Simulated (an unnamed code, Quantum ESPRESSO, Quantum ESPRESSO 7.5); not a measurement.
## Thickness dependence of 2H-MoTe2

Wanted: polarisability and band edges of 2H-MoTe2, layer by layer.

Method: plane-wave DFT, PBE, PseudoDojo norm-conserving pseudopotentials (geometry by the unnamed code with PAW datasets; geometry under PBE and PBE-D3(BJ)), in Quantum ESPRESSO 7.5.

## Step 1: Set-up

The cell holds 3 atoms: 2 Te and 1 Mo. Cell: a = 3.550 Å, b = 3.550 Å, c = 20.774 Å, α = 90.0°, β = 90.0°, γ = 120.0°. It derives from MoTe2. Vacuum lies along c.

## Step 2: Relaxation with the unnamed code, 1 layer

A relaxation in the unnamed code fixes the structure of this slab for the runs on it.

Input file input.yaml:

```yaml
crystal:
  lattice:
    - [3.55, 0.0, 0.0]
    - [-1.775, 3.0743901834, 0.0]
    - [0.0, 0.0, 20.7741026306]
  atoms:
    - { symbol: Te, position: [0.3333333333, 0.6666666667, 0.4091632814] }
    - { symbol: Mo, position: [0.0, 0.0, 0.5] }
    - { symbol: Te, position: [0.3333333333, 0.6666666667, 0.5908367186] }
kpoints:
  mp_grid: { grid: [12, 12, 1] }
hamiltonian:
  xc: pbe
scf:
  occupations: { method: fermi_dirac, width: 0.05 }
  convergence: { dr2_threshold: 1.0e-08 }
efield:
  axis: 3
  dipole_correction: true
  ramp_position: 0.97
  ramp_width: 0.04
relax:
  f_tol: 0.01
  cell: { fix: [c, alpha, beta] }
output:
  write_potential: true
  write_density: true
  volumetric_format: npy
```

The run is started by

```sh
$ dft run input.yaml --threads 4 --pin off --max-ram 16384MiB --backend cpu --events-out ev --progress --plain --runs-dir out
```

Numbers of over 12 decimals in the logs are rounded to 6 here.

What it wrote:

```text
Warning: relax.cell: scf.convergence.dr2_threshold = 1e-8 eV is looser than the 3e-10 eV advised for a relaxation that steers and ends on the stress (1e-10 eV for each atom of the cell: 3). What an SCF threshold leaves in a stress goes as its square root, and in the free energy as the threshold itself, and one threshold admits the most on a small cell: [figures from the program's tests cut] Set scf.convergence.dr2_threshold to 3e-10 eV or tighter. The threshold is an SCF's pass mark: one that does not reach it within its budget of iterations ends unconverged, or closes short of it on a stop that the run arms, and scf.convergence.dr2_threshold's page says what that costs each kind of run
Engine: dft, aarch64-unknown-linux-gnu
Pseudopotentials: kind: paw
Pseudopotential: Te, paw, valence charge 16, recommended cutoff 420 eV (normal), Te.paw
Pseudopotential: Mo, paw, valence charge 14, recommended cutoff 420 eV (normal), Mo.paw
Functional definition: PBE
  parameter kappa = 0.804
  parameter beta = 0.066725
  exchange = pbe_x(kappa = kappa, mu = beta*pi^2/3)
  correlation = pbe_c(beta = beta)
Crystal: 3 atoms, lattice volume = 226.730 Å³
Basis set: ecut = 420 eV, 4359 PW (Γ), exchange–correlation on 48×48×288 points (8 copies of the dense FFT grid, shifted against one another)
Bands: 28, of which v1, the nominal top of the filled ones, is band 23 counted from 1 (22 counted from 0)
Symmetry: 6 space group operations
k-points: 19 of 144 (time reversal used)
Non-local potential: Te, projectors of the file, l = 0: 2, l = 1: 2, l = 2: 2, l = 3: 2
Non-local potential: Mo, projectors of the file, l = 0: 3, l = 1: 2, l = 2: 2, l = 3: 1
PAW form: soft (Blöchl's): semilocal exchange-correlation on the pseudo side does not see the compensation charge
PAW one-centre angular grid: Te, 590 points (default); XC on 64 Gauss nodes
PAW one-centre angular grid: Mo, 590 points (default); XC on 64 Gauss nodes
Initial density: superposition of atomic densities (neutral atoms: chi_scale 0, normalization atom), corrected by the library's trained network
Initial wavefunctions: pseudopotential atomic-orbital guess
Functional: x = pbe(κ = 0.804, μ = 0.219515), c = pbe(β = 0.066725)
SCF iter   1: F=—  HF=-18916.648840 eV  |F-HF|=—  |Δ(HF+E_count)|=         —  Δρ=2.82e-3  dr2=8.72e-3  ethr=1.77e-3  p=0.000 e·Å  D=8.36e-5 V/Å  ΔV_dip=-0.00 eV  dr2_dipole=1.75e-7  V_vac-E_F(+/−)=4.33/4.33 eV  ⟨swp⟩=9.1  Hψ=2658  notcnv=0
efield: sawtooth ramp at fractional position 0.9700 (set: `efield.ramp_position`, or a place that a band, a saddle search or an elastic batch's reference lends), width 0.0400; the density the first Hamiltonian is built on has a dipole p = 0.000 e·Å; the dipole correction subtracts the counter field D = 8.36e-5 V/Å, which shifts the + side's vacuum level by -0.00 eV against the − side's; the planar-averaged density in the ramp window peaks in size at 1.9e-5 e/Å³
preconditioner: auto → Resta (q_TF=auto, 2.091 Å⁻¹)  ε∞=3.3  [insulator: Δε(μ)=1.089 eV  Ē_g=6.963 eV  σ=0.050 eV  W_gap=1.00  n_scr=30 (ndim 8)  ℏωp=10.5 eV  f_vac=0.634  D(μ)=0.00/eV (n_scr^D=0)  ε∞_Penn≈3.3  vacuum switching on, ρ_ref=3.5e-3 e/Å³]
SCF iter   2: F=—  HF=-18916.653450 eV  |F-HF|=—  |Δ(HF+E_count)|=   4.61e-3  Δρ=1.63e-3  dr2=5.91e-3  ethr=1.89e-5  p=-0.000 e·Å  D=-2.59e-5 V/Å  ΔV_dip=0.00 eV  dr2_dipole=4.08e-7  V_vac-E_F(+/−)=4.33/4.33 eV  ⟨swp⟩=2.4  Hψ=1146  notcnv=0  defer=3
SCF iter   3: F=—  HF=-18916.655739 eV  |F-HF|=—  |Δ(HF+E_count)|=   2.29e-3  Δρ=1.31e-3  dr2=9.90e-3  ethr=1.28e-5  p=0.000 e·Å  D=9.58e-5 V/Å  ΔV_dip=-0.00 eV  dr2_dipole=1.06e-6  V_vac-E_F(+/−)=4.23/4.23 eV  ⟨swp⟩=2.2  Hψ=721  notcnv=0  defer=3
SCF iter   4: F=—  HF=-18916.655404 eV  |F-HF|=—  |Δ(HF+E_count)|=   3.35e-4  Δρ=1.63e-4  dr2=5.25e-5  ethr=1.28e-5  p=-0.000 e·Å  D=-7.12e-6 V/Å  ΔV_dip=0.00 eV  dr2_dipole=4.81e-11  V_vac-E_F(+/−)=4.24/4.24 eV  ⟨swp⟩=2.3  Hψ=633  notcnv=0  defer=3
SCF iter   5: F=—  HF=-18916.655421 eV  |F-HF|=—  |Δ(HF+E_count)|=   1.68e-5  Δρ=5.23e-5  dr2=7.74e-6  ethr=1.14e-7  p=-0.000 e·Å  D=-1.10e-5 V/Å  ΔV_dip=0.00 eV  dr2_dipole=7.99e-9  V_vac-E_F(+/−)=4.23/4.23 eV  ⟨swp⟩=2.7  Hψ=804  notcnv=0  defer=3
SCF iter   6: F=—  HF=-18916.655489 eV  |F-HF|=—  |Δ(HF+E_count)|=   6.89e-5  Δρ=1.81e-5  dr2=1.38e-6  ethr=1.68e-8  p=0.000 e·Å  D=1.78e-5 V/Å  ΔV_dip=-0.00 eV  dr2_dipole=5.92e-8  V_vac-E_F(+/−)=4.23/4.23 eV  ⟨swp⟩=2.0  Hψ=657  notcnv=0  defer=3
SCF iter   7: F=—  HF=-18916.655491 eV  |F-HF|=—  |Δ(HF+E_count)|=   1.36e-6  Δρ=1.30e-5  dr2=5.20e-6  ethr=2.99e-9  p=-0.000 e·Å  D=-1.10e-4 V/Å  ΔV_dip=0.00 eV  dr2_dipole=1.71e-6  V_vac-E_F(+/−)=4.23/4.23 eV  ⟨swp⟩=2.2  Hψ=697  notcnv=0  defer=3  recentre
SCF iter   8: F=—  HF=-18916.655490 eV  |F-HF|=—  |Δ(HF+E_count)|=   5.71e-7  Δρ=4.48e-6  dr2=6.75e-8  ethr=2.99e-9  p=0.000 e·Å  D=5.95e-6 V/Å  ΔV_dip=-0.00 eV  dr2_dipole=8.49e-9  V_vac-E_F(+/−)=4.23/4.23 eV  ⟨swp⟩=2.0  Hψ=614  notcnv=0  defer=3
SCF iter   9: F=-18916.655490 eV  HF=-18916.655490 eV  |F-HF|=9.34e-9  |Δ(HF+E_count)|=   1.01e-7  Δρ=1.06e-6  dr2=1.98e-9  ethr=2.17e-11  p=-0.000 e·Å  D=-1.82e-6 V/Å  ΔV_dip=0.00 eV  dr2_dipole=2.77e-11  V_vac-E_F(+/−)=4.23/4.23 eV  ⟨swp⟩=8.0  Hψ=3494  notcnv=0
SCF 1 converged in 9 iterations: F = -18916.655490 eV  dr2 = 1.98e-9
  greatest PAW one-centre occupation: 0.998 electrons in one spin orbital (limit 2), on the Mo atom at site 1 (counted from 0), in its partial waves of l = 0
relax step   1: F+E_penalty+E_count = -18916.65549033 eV  Δ(F+E_penalty+E_count) = +0.000e0 eV  max|allowed force component| = 9.220e-1 eV/Å  Δτ_max = 0.0000 Å  P = -1.345 GPa  Ω = 226.730 Å³  fix = [c, alpha, beta]  reactions: c -2.459 GPa  (9 SCF iters, accepted)
Crystal: 3 atoms, lattice volume = 227.311 Å³
Basis set: ecut = 420 eV, 4371 PW (Γ), exchange–correlation on 48×48×288 points (8 copies of the dense FFT grid, shifted against one another)
Initial density: handed on by an earlier stage of this run
Initial wavefunctions: those handed on with the density
iter 1 solved again at ethr=5.74e-4 eV; its pass at ethr=3.10e-3 eV (dr2=2.64e-1 eV) is discarded
SCF iter   1: F=—  HF=-18916.561101 eV  |F-HF|=—  |Δ(HF+E_count)|=         —  Δρ=8.51e-3  dr2=2.65e-1  ethr=5.74e-4  p=-0.000 e·Å  D=-2.45e-6 V/Å  ΔV_dip=0.00 eV  dr2_dipole=1.36e-10  V_vac-E_F(+/−)=4.69/4.69 eV  ⟨swp⟩=1.3  Hψ=2990  notcnv=0
[...]
SCF iter   7: F=—  HF=-18916.727456 eV  |F-HF|=—  |Δ(HF+E_count)|=   6.28e-5  Δρ=2.12e-5  dr2=1.26e-5  ethr=1.22e-8  p=-0.000 e·Å  D=-1.77e-4 V/Å  ΔV_dip=0.00 eV  dr2_dipole=3.97e-6  V_vac-E_F(+/−)=4.31/4.30 eV  ⟨swp⟩=2.0  Hψ=640  notcnv=0  recentre
SCF iter   8: F=—  HF=-18916.727455 eV  |F-HF|=—  |Δ(HF+E_count)|=   1.19e-6  Δρ=6.73e-6  dr2=4.40e-7  ethr=1.22e-8  p=0.000 e·Å  D=2.85e-5 V/Å  ΔV_dip=-0.00 eV  dr2_dipole=9.44e-8  V_vac-E_F(+/−)=4.30/4.30 eV  ⟨swp⟩=2.0  Hψ=601  notcnv=0
SCF iter   9: F=-18916.727455 eV  HF=-18916.727455 eV  |F-HF|=4.68e-9  |Δ(HF+E_count)|=   1.29e-8  Δρ=1.11e-6  dr2=4.78e-9  ethr=2.17e-11  p=0.000 e·Å  D=4.38e-6 V/Å  ΔV_dip=-0.00 eV  dr2_dipole=3.92e-10  V_vac-E_F(+/−)=4.30/4.30 eV  ⟨swp⟩=9.0  Hψ=3664  notcnv=0
SCF 3 converged in 9 iterations: F = -18916.727455 eV  dr2 = 4.78e-9
relax step   3: F+E_penalty+E_count = -18916.72745452 eV  Δ(F+E_penalty+E_count) = -7.196e-2 eV  max|allowed force component| = 1.592e-1 eV/Å  Δτ_max = 0.0672 Å  P = -0.241 GPa  Ω = 227.454 Å³  energy of the carried Pulay correction = -4.479e-5 eV  fix = [c, alpha, beta]  reactions: c -0.409 GPa  (9 SCF iters, accepted)
[...]
relax step   4: F+E_penalty+E_count = -18916.72939089 eV  Δ(F+E_penalty+E_count) = -1.936e-3 eV  max|allowed force component| = 1.835e-2 eV/Å  Δτ_max = 0.0133 Å  P = +0.027 GPa  Ω = 227.353 Å³  energy of the carried Pulay correction = -3.853e-5 eV  fix = [c, alpha, beta]  reactions: c +0.046 GPa  (9 SCF iters, accepted)
[...]
relax step   5: F+E_penalty+E_count = -18916.72941562 eV  Δ(F+E_penalty+E_count) = -2.473e-5 eV  max|allowed force component| = 3.184e-4 eV/Å  Δτ_max = 0.0014 Å  P = -0.001 GPa  Ω = 227.362 Å³  energy of the carried Pulay correction = -3.913e-5 eV  fix = [c, alpha, beta]  reactions: c -0.001 GPa  (5 SCF iters, accepted)
Initial wavefunctions: pseudopotential atomic-orbital guess (no wavefunctions were taken with the density)
iter 1 solved again at ethr=2.14e-7 eV; its pass at ethr=3.10e-3 eV (dr2=9.85e-5 eV) is discarded
SCF iter   1: F=—  HF=-18916.728694 eV  |F-HF|=—  |Δ(HF+E_count)|=         —  Δρ=4.39e-5  dr2=9.34e-8  ethr=2.14e-7  p=0.000 e·Å  D=1.24e-6 V/Å  ΔV_dip=-0.00 eV  dr2_dipole=2.73e-11  V_vac-E_F(+/−)=4.33/4.33 eV  ⟨swp⟩=4.1  Hψ=4333  notcnv=0
efield: sawtooth ramp at fractional position 0.9700 (set: `efield.ramp_position`, or a place that a band, a saddle search or an elastic batch's reference lends), width 0.0400; the density the first Hamiltonian is built on has a dipole p = 0.000 e·Å; the dipole correction subtracts the counter field D = 1.24e-6 V/Å, which shifts the + side's vacuum level by -0.00 eV against the − side's; the planar-averaged density in the ramp window peaks in size at 4.5e-6 e/Å³
preconditioner: auto → Resta (q_TF=auto, 2.090 Å⁻¹)  ε∞=3.1  [insulator: Δε(μ)=1.078 eV  Ē_g=7.154 eV  σ=0.050 eV  W_gap=1.00  n_scr=30 (ndim 8)  ℏωp=10.4 eV  f_vac=0.641  D(μ)=0.00/eV (n_scr^D=0)  ε∞_Penn≈3.1  vacuum switching on, ρ_ref=3.7e-3 e/Å³]
SCF iter   2: F=—  HF=-18916.729205 eV  |F-HF|=—  |Δ(HF+E_count)|=   5.12e-4  Δρ=2.20e-5  dr2=2.62e-8  ethr=2.03e-10  p=0.000 e·Å  D=2.31e-6 V/Å  ΔV_dip=-0.00 eV  dr2_dipole=3.95e-11  V_vac-E_F(+/−)=4.33/4.33 eV  ⟨swp⟩=4.1  Hψ=1436  notcnv=0
SCF iter   3: F=—  HF=-18916.729452 eV  |F-HF|=—  |Δ(HF+E_count)|=   2.46e-4  Δρ=1.41e-6  dr2=1.06e-8  ethr=2.17e-11  p=-0.000 e·Å  D=-1.54e-6 V/Å  ΔV_dip=0.00 eV  dr2_dipole=1.24e-9  V_vac-E_F(+/−)=4.33/4.33 eV  ⟨swp⟩=15.3  Hψ=4054  notcnv=0
SCF iter   4: F=-18916.729455 eV  HF=-18916.729455 eV  |F-HF|=3.50e-7  |Δ(HF+E_count)|=   2.97e-6  Δρ=7.82e-7  dr2=4.55e-9  ethr=2.17e-11  p=0.000 e·Å  D=4.10e-6 V/Å  ΔV_dip=-0.00 eV  dr2_dipole=6.97e-10  V_vac-E_F(+/−)=4.33/4.33 eV  ⟨swp⟩=11.7  Hψ=3166  notcnv=0
SCF 6 converged in 4 iterations: F = -18916.729455 eV  dr2 = 4.55e-9
relax step   6: F+E_penalty+E_count = -18916.72945499 eV  Δ(F+E_penalty+E_count) = -3.937e-5 eV  max|allowed force component| = 3.394e-4 eV/Å  Δτ_max = 0.0000 Å  P = -0.000 GPa  Ω = 227.362 Å³  fix = [c, alpha, beta]  reactions: c -0.001 GPa  stress off target by 2.79e-4 GPa on what of the cell is left free  SCF on the basis re-selected at this cell (its energy is not comparable with the rows above)  (4 SCF iters)
basis re-selected at this cell: Δ(F+E_penalty+E_count) = -3.937e-5 eV, ΔP = +0.000 GPa vs the last step (what re-selecting the basis moved, of the pressure what is left beyond the Pulay correction that the steps carried, after the strain that the cell walked since its last selection, with what the two solves' SCF thresholds leave and, on support functions, any second-order correction that the steps lacked; it is no m [...]
WARN: The input density's exchange-correlation potential varies sharply where the density is thin. Do not read a vacuum level from v_tot or v_xc, or from such a field of the output density. On a cell that repeats whose density bears no net charge and no dipole along the vacuum's axis use v_es (v_loc + v_h of the components); under efield.dipole_correction with no amplitude use v_es + v_field, which holds any external [...]
SCF converged after 4 iterations
Free energy (F): -18916.729455 eV
Harris-Foulkes:  -18916.729455 eV  (|F-HF|=3.50e-7)
Internal energy: -18916.729454 eV  (E = F + TS)
E sigma→0 (E₀):  -18916.729454 eV
Entropy (-TS):   -0.000001 eV (-0.000 meV/atom)
Fermi energy:    1.338940 eV
Dipole field:    D = -0.000029 V/Å  (p = -0.000037 e·Å, saw-weighted, corrected)
Work function:   Φ+ = 4.3269 eV   Φ− = 4.3263 eV
Levels:          The Fermi level and band energies are counted from a zero that moves with the ramp; work functions are not
--- Per-component energies (eV) ---
  E_band       = -1099.741465
  E_kinetic    = 802.729371
  E_local      = -35852.378398  (includes V_loc(G=0)·N_el)
  E_nonlocal   = -476.425735
  E_hartree    = 17884.336157
  E_xc         = -431.953734
  E_vxc        = -437.156394  (∫ρ·V_xc dr)
  E_paw        = -12526.919749  (= ΣΔE_a)
  E_vpaw       = -905.179879  (= ΣTr[D̂ρ^β])
  E_aug_tail   = -0.000322  (compensation charges beyond the density's cutoff)
  E_efield     = 0.000000  (sawtooth field / dipole correction)
  E_vefield    = 0.000279  (∫n·V_field dr)
  E_ewald      = 11683.882957
  E_smearing   = -0.000001  (= −TS)
  E_closure    = 0.000000  (closes the sum)
  Σ components = -18916.729455   (vs F -18916.729455, Δ=0.00e0)
--- Forces (eV/Å), atoms counted from 1 ---
  atom   1  Te     0.00000000    -0.00000000     0.00033064
  atom   2  Mo     0.00000000     0.00000000     0.00001450
  atom   3  Te     0.00000000    -0.00000000    -0.00033654
  max |Σ_I F_I| component: 8.60e-6 eV/Å
--- Stress (GPa, compression-positive) ---
       -0.000279       0.000000       0.000000
        0.000000      -0.000279      -0.000000
        0.000000      -0.000000      -0.000916
  P = ⅓ Tr σ = -0.0005 GPa (-0.005 kbar)
--- Band table (eV; the first three rows and the last of 19) ---
  k-point 0: bands = [... 19 lower, -0.8408, -0.0745, -0.0745, 0.3457, 3.8359, 3.8359, 4.1061, 4.1061, ... 1 higher]
  k-point 1: bands = [... 19 lower, -0.7639, -0.1999, 0.0137, 0.3365, 3.4497, 3.5651, 3.9044, 3.9174, ... 1 higher]
  k-point 2: bands = [... 19 lower, -0.5460, -0.5079, -0.0240, 0.2543, 2.7436, 2.9542, 3.4376, 4.0958, ... 1 higher]
  k-point 18: bands = [... 19 lower, -2.1148, -2.1103, -0.9265, 0.7966, 1.8747, 2.6760, 3.2937, 4.7990, ... 1 higher]
--- Relaxed structure (5 steps of the walk, 4 accepted, 1 SCFs on fresh bases) ---
  F+E_penalty+E_count = -18916.72945499 eV   max|allowed force component| = 3.394e-4 eV/Å   (the final SCF, on the basis selected at the relaxed cell)
  cell:  # Å, volume = 227.3622 Å³
    - [3.554943, 0, 0]
    - [-1.777472, 3.078671, 0]
    - [0, 0, 20.7741026306]
  atoms:
    - { symbol: Te, position: [0.333333, 0.666667, 0.412969] }
    - { symbol: Mo, position: [0, -2.8783559898885975e-17, 0.500000] }
    - { symbol: Te, position: [0.333333, 0.666667, 0.587031] }
```

The job ended after 17 s (4 threads of Arm Neoverse V1, shared host; peak memory 0.55 GiB; 64 s of CPU time).

Step by step:

```csv
step,energy less that of the first step (eV),largest force component (eV/Å),pressure (GPa),volume (Å³)
1,0.0000,0.9220,-1.34,226.73
2,0.1356,1.8588,2.64,227.31
3,-0.0720,0.1592,-0.24,227.45
4,-0.0739,0.0183,0.03,227.35
5,-0.0739,0.0003,0.00,227.36
6*,-0.0740,0.0003,0.00,227.36
```

Relaxation steps marked * repeat the geometry before them on a plane-wave basis chosen anew for their cell, so energy and pressure can jump there. Relaxation step 2 was tried and not accepted.

```csv
cell as run,before,after,change
a (Å),3.550,3.555,+0.1 %
b (Å),3.550,3.555,+0.1 %
```

The atoms that moved most (Å, along periodic axes as changes of fractional coordinates times the final cell, across vacuum about the mean position):

```csv
atom,dx,dy,dz,length
Te3,0.000,0.000,-0.079,0.079
Te1,0.000,0.000,0.079,0.079
```

Final coordinates:

```cif
data_structure
_symmetry_space_group_name_H-M 'P 1'
_symmetry_Int_Tables_number 1
_cell_length_a 3.5549
_cell_length_b 3.5549
_cell_length_c 20.7741
_cell_angle_alpha 90.000
_cell_angle_beta 90.000
_cell_angle_gamma 120.000
_cell_volume 227.36
loop_
_atom_site_label
_atom_site_type_symbol
_atom_site_fract_x
_atom_site_fract_y
_atom_site_fract_z
_atom_site_occupancy
Te1 Te 0.33333 0.66667 0.41297 1
Mo2 Mo 0.00000 0.00000 0.50000 1
Te3 Te 0.33333 0.66667 0.58703 1
```

Read from the output:

| Quantity | Value |
| --- | --- |
| free energy | -18916.7295 eV |
| Fermi energy | 1.339 eV |
| gap by band count | 1.078 eV |
| symmetry operations | 6 |
| dipole along the normal | -3.67e-5 e·Å |
| vacuum level at the upper face over a Fermi level inside the gap | 4.327 eV |
| vacuum level at the lower face over a Fermi level inside the gap | 4.326 eV |

[end of part 1 of 7]

[Logs are printed without paths, hosts, clocks, repeated set-up lines and the standing remarks that a program may print on its own settings, such as how far it seeks lower states.]

[Hosts, paths, dates, database ids (printed as entryN), source tags and the programs' standing remarks are cut or masked in the printed files.]

[Maps of the electrostatic potential energy from the unnamed code leave out the sawtooth potential of an applied field or a dipole correction, so their vacuum need not be flat; planar profiles and work functions include it.]
